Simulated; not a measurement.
Computed with an electronic-structure code, DFT PBE, scalar-relativistic, plane waves, PAW. Settings: cutoff 420 eV, Γ-centred meshes spaced at most about 0.3 Å⁻¹, and about 0.25 Å⁻¹ or finer for metals (2π included), Gaussian smearing. Collinear spin in cells that started with moments and kept them past the coarse steps, no spin elsewhere.

Temperature and zero-point effects are left out. All come from trial cells, and lower structures may exist.

Problem. These unrelaxed guesses for TiInS₃ are each relaxed within their symmetry. Order them by the energy at which they end, lowest first.
A.

```cif
data_structure
_symmetry_space_group_name_H-M 'P4mm'
_symmetry_Int_Tables_number 99
_cell_length_a 4.3651
_cell_length_b 4.3651
_cell_length_c 4.6988
_cell_angle_alpha 90.000
_cell_angle_beta 90.000
_cell_angle_gamma 90.000
_cell_volume 89.53
loop_
_atom_site_label
_atom_site_type_symbol
_atom_site_symmetry_multiplicity
_atom_site_Wyckoff_symbol
_atom_site_fract_x
_atom_site_fract_y
_atom_site_fract_z
_atom_site_occupancy
Ti1 Ti 1 a 0.00000 0.00000 0.00000 1
In1 In 1 b 0.50000 0.50000 0.52510 1
S1 S 1 b 0.50000 0.50000 0.95090 1
S2 S 2 c 0.50000 0.00000 0.47420 1
```

B.

```cif
data_structure
_symmetry_space_group_name_H-M 'Pm-3m'
_symmetry_Int_Tables_number 221
_cell_length_a 4.5182
_cell_length_b 4.5182
_cell_length_c 4.5182
_cell_angle_alpha 90.000
_cell_angle_beta 90.000
_cell_angle_gamma 90.000
_cell_volume 92.24
loop_
_atom_site_label
_atom_site_type_symbol
_atom_site_symmetry_multiplicity
_atom_site_Wyckoff_symbol
_atom_site_fract_x
_atom_site_fract_y
_atom_site_fract_z
_atom_site_occupancy
Ti1 Ti 1 b 0.50000 0.50000 0.50000 1
In1 In 1 a 0.00000 0.00000 0.00000 1
S1 S 3 c 0.50000 0.00000 0.50000 1
```

C.

```cif
data_structure
_symmetry_space_group_name_H-M 'Pm-3m'
_symmetry_Int_Tables_number 221
_cell_length_a 4.5820
_cell_length_b 4.5820
_cell_length_c 4.5820
_cell_angle_alpha 90.000
_cell_angle_beta 90.000
_cell_angle_gamma 90.000
_cell_volume 96.20
loop_
_atom_site_label
_atom_site_type_symbol
_atom_site_symmetry_multiplicity
_atom_site_Wyckoff_symbol
_atom_site_fract_x
_atom_site_fract_y
_atom_site_fract_z
_atom_site_occupancy
Ti1 Ti 1 a 0.00000 0.00000 0.00000 1
In1 In 1 b 0.50000 0.50000 0.50000 1
S1 S 3 c 0.00000 0.50000 0.50000 1
```

D.

```cif
data_structure
_symmetry_space_group_name_H-M 'P4/mmm'
_symmetry_Int_Tables_number 123
_cell_length_a 4.1567
_cell_length_b 4.1567
_cell_length_c 6.6122
_cell_angle_alpha 90.000
_cell_angle_beta 90.000
_cell_angle_gamma 90.000
_cell_volume 114.25
loop_
_atom_site_label
_atom_site_type_symbol
_atom_site_symmetry_multiplicity
_atom_site_Wyckoff_symbol
_atom_site_fract_x
_atom_site_fract_y
_atom_site_fract_z
_atom_site_occupancy
Ti1 Ti 1 d 0.50000 0.50000 0.50000 1
In1 In 1 a 0.00000 0.00000 0.00000 1
S1 S 2 g 0.00000 0.00000 0.27626 1
S2 S 1 b 0.00000 0.00000 0.50000 1
```

Solution. B (ends in Pm-3m, cubic perovskite type, 0 meV/atom), A (ends in P4mm, 165 meV/atom), D (ends in P4/mmm, 0.69 eV/atom), C (ends in Pm-3m, cubic perovskite type, 0.99 eV/atom).

No dispersion correction is applied, so the spacing and binding between layers, chains or molecules are poorly described (P4mm), and this can change margins and order among such cells. In Pm-3m at 21.8 Å³/atom, P4/mmm an odd number of electrons in the primitive cell allows no gap without spin; a larger cell or a magnetic state could open one. The magnetic state reached may not be the lowest. Cells relaxed within their symmetry can be saddle points. Some types were kept out of the candidates beforehand, so the set may lack a known form.

Time and hardware: 4 of the runs behind this (PBE cell relaxation; inputs of 5 atoms) took 39 s to 13 min of wall time each, on one thread of Intel Xeon at 2.5 GHz (Skylake/Cascade Lake). Launch command: `dft run input.yaml --threads 1 --pin off --max-ram 2560MiB --backend cpu --events-out ev --progress --plain --runs-dir out`. The hosts were shared with other jobs. The program was a development build.
